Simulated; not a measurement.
# Sr3MgPtO6 at a changed volume — Sr-87 nuclear quadrupole resonance

Cell: a refined structure from the COD, relaxed with PBE at fixed cell and then changed (volume scaled by 0.95, ions relaxed).

Space group R-3c:H (No. 167); a = 9.4797, c = 10.9228 Å, γ = 120.00°.

```csv
site,Wyckoff,site symmetry,x,y,z
Sr,18e,.2,0.0347,0.3333,0.5833
Mg,6a,32,0.0000,0.0000,0.2500
Pt,6b,-3.,0.0000,0.0000,0.0000
O,36f,1,0.8421,0.3559,0.4505
```

One atom of each set is listed; the run and its k-mesh use a cell of 22 atoms with edges of 6.57, 6.57, 6.57 Å.

All values are calculated (DFT, PBE, plane waves and PAW, scalar-relativistic, 420 eV cutoff, Γ-centred 3×3×3 k-points, Fermi–Dirac smearing 0.02 eV), not measured.

Sr-87: I = 9/2, Q = 305.0 mb (year-2017 value). Static lattice, zero field.

Q: The simulated lines lie at 1.30, 2.35, 3.57, 4.76 MHz. What are |C_Q|, η and |V_zz| at Sr?

A: For I = 9/2 and η = 0 the lines are |C_Q|/24 times 1, 2, 3 and 4; η shifts the lowest up most. Here |C_Q| = 28.6 MHz, η = 0.10 and |V_zz| = 3.88 × 10²¹ V/m². The calculation gives V_zz positive; the lines don't show the sign. The site has 8 O at 2.42–2.67 Å.

Without spin–orbit coupling (the program notes it for Sr) the gradients can shift by some per cent, and by up to a factor of two, as the program warns. At this changed cell the PBE pressure is 10 GPa.

The relaxation (3 steps) took 45 s of wall time (45 s of CPU time) and 0.66 GiB at its peak, on 1 thread of Arm Neoverse V1 (aarch64; 8 cores open to the job, memory cap 3.0 GiB, no GPU), a shared host with a load of 0.4 a core.
